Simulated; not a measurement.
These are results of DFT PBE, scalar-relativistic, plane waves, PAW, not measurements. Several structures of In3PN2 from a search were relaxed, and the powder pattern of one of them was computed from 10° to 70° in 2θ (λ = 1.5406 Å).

Cu Kα1 powder pattern (kinematic, no thermal factors).
2θ (°) (relative intensity): 15.61 (6), 25.55 (34), 30.06 (50), 30.70 (2), 31.52 (14), 34.06 (10), 34.61 (100), 37.45 (35), 44.11 (4), 44.57 (5), 45.88 (14), 47.09 (25), 48.08 (7), 49.73 (7), 49.79 (15), 51.51 (6), 59.27 (15), 60.13 (4), 60.22 (6), 61.65 (21), 62.48 (6), 63.04 (6), 63.93 (13), 65.74 (15), 68.68 (2)

Task: Which structure gives it?
A. Space group Immm (No. 71), orthorhombic, a = 3.660 Å, b = 4.800 Å, c = 11.346 Å. In on a site of symmetry mm2 has 2 N at 2.24 Å, 2 N at 2.40 Å and 2 P at 2.88 Å; P has 8 In at 2.88–3.02 Å; N is surrounded by 3 In at 2.16–2.24 Å and 2 In at 2.40 Å; 1 more site not described.
B. Space group Pm (No. 6), monoclinic, a = 5.668 Å, b = 3.693 Å, c = 5.934 Å, β = 100.9°. In on its first site is surrounded by 3 N at 2.25–2.26 Å, 1 P at 2.68 Å and 1 P at 3.27 Å; around P lie 1 N at 1.74 Å and 3 In at 2.62–2.68 Å; around N on its first site lie 1 P at 1.74 Å and 3 In at 2.26–2.28 Å; 3 more sites not described.
C. Space group Imm2 (No. 44), orthorhombic, a = 3.765 Å, b = 11.373 Å, c = 5.330 Å. In on a site of symmetry m is surrounded by 3 N at 2.19–2.23 Å and 1 P at 2.56 Å; P has 4 In at 2.52–2.56 Å; N is surrounded by 4 In at 2.19–2.23 Å; 1 more site not described.

Result: A. Its strongest line, at 2θ = 34.61°, has d = λ/(2 sin θ) = 2.589 Å and is the (1 1 2) reflection of the conventional Immm cell with a = 3.660 Å, b = 4.800 Å, c = 11.346 Å. The others have their strongest lines at 29.0° (Pm); 29.0° (Imm2). In energy it lies 210 meV/atom above the lowest of those shown.

These are computed cells and needn't be stable.

Time and hardware: 3 of the runs behind this (PBE cell relaxation; inputs of 6 atoms) took 7.9 to 8.4 min of wall time each, on one thread of Intel Xeon at 2.5 GHz (Skylake/Cascade Lake). Launch command: `dft run input.yaml --threads 1 --pin off --max-ram 2560MiB --backend cpu --events-out ev --progress --plain --runs-dir out`. The hosts were shared, so the times are rough. The program was a development build.
